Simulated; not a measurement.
Set up this calculation, as the native input.

* Task: relaxation of cell and atoms
* Functional: r2SCAN
* Potentials or basis: built-in PAW
* Cutoff: 500 eV (not typed: the program's choice for these potentials)
* k mesh: 11 × 11 × 11
* Occupations: fermi-dirac, width 0.05 eV
* Spin: collinear spin, ferromagnetic start
* Starting moments: [3.0, 0.0] μB
* Hubbard terms: Cr d U = 8 eV
* Hubbard projectors: ortho-atomic (the default)
* Double counting: fll (the default)

CrN:

```
Cr N
1.0
     2.50869    0.00000    0.00000
     0.00000    2.50869    0.00000
     0.00000    0.00000    2.50869
Cr N
1 1
Cartesian
  1.2543 1.2543 1.2543
  0.0000 0.0000 0.0000
```

The cell was built by a generator and needn't be a form met in nature.

One way to write it, as run:

input.yaml

```yaml
crystal:
  lattice:
    - [2.50869, 0.0, 0.0]
    - [0.0, 2.50869, 0.0]
    - [0.0, 0.0, 2.50869]
  atoms:
    - { symbol: Cr, position: [0.5, 0.5, 0.5], spin: 3.0 }
    - { symbol: "N", position: [0.0, 0.0, 0.0] }
hamiltonian:
  xc: r2scan
  pseudopotentials: { kind: paw }
  hubbard: { sites: [{ species: Cr, l: d, u_eff: 8.0 }] }
magnetization:
  spin_polarized: true
kpoints:
  mp_grid: { grid: [11, 11, 11] }
scf:
  occupations: { method: fermi_dirac, width: 0.05 }
output:
  forces: true
  stress: true
  eigenvalues: true
relax:
  f_tol: 0.01
  max_steps: 40
  cell: { stress_tol: 0.05 }
```

Potentials or basis: built-in PAW.

Run with:

```console
$ dft run input.yaml --threads 2 --pin off --max-ram 5632MiB --backend cpu --events-out ev --progress --plain --runs-dir out
```

Results of the run:

- Relaxed volume: 11.31 Å³/atom
- Relaxed cell: a = 2.828 Å, b = 2.828 Å, c = 2.828 Å, α = 90.00°, β = 90.00°, γ = 90.00°
- Space group after relaxing (to 0.05 Å): Pm-3m (No. 221)
- Energy gained by relaxing: 607.6 meV/atom
- Ionic steps: 10
- Pressure after relaxing: 0.0 GPa
- Band gap on the k mesh: none (metal or under the smearing width)
- Net moment: 3.00 μB per cell
- Absolute moment: 5.80 μB per cell
- Site moments: Cr +3.87; N -1.38 μB

Caveat: the magnetic or orbital state may not be the lowest; the electronic state changed during the relaxation; the volume moved by over 15 %; the plane-wave basis is chosen anew once the cell has moved, so the energies of steps on either side of that aren't comparable; a cell with one magnetic atom can't hold antiferromagnetic order, which such compounds often take; the PAW data sets come from PBE, with cores solved anew for the run's functional, which leaves a small shift of forces and pressure.

It took 36 s on 2 threads of Arm Neoverse V2, with other jobs on the host, peak memory 0.41 GiB.
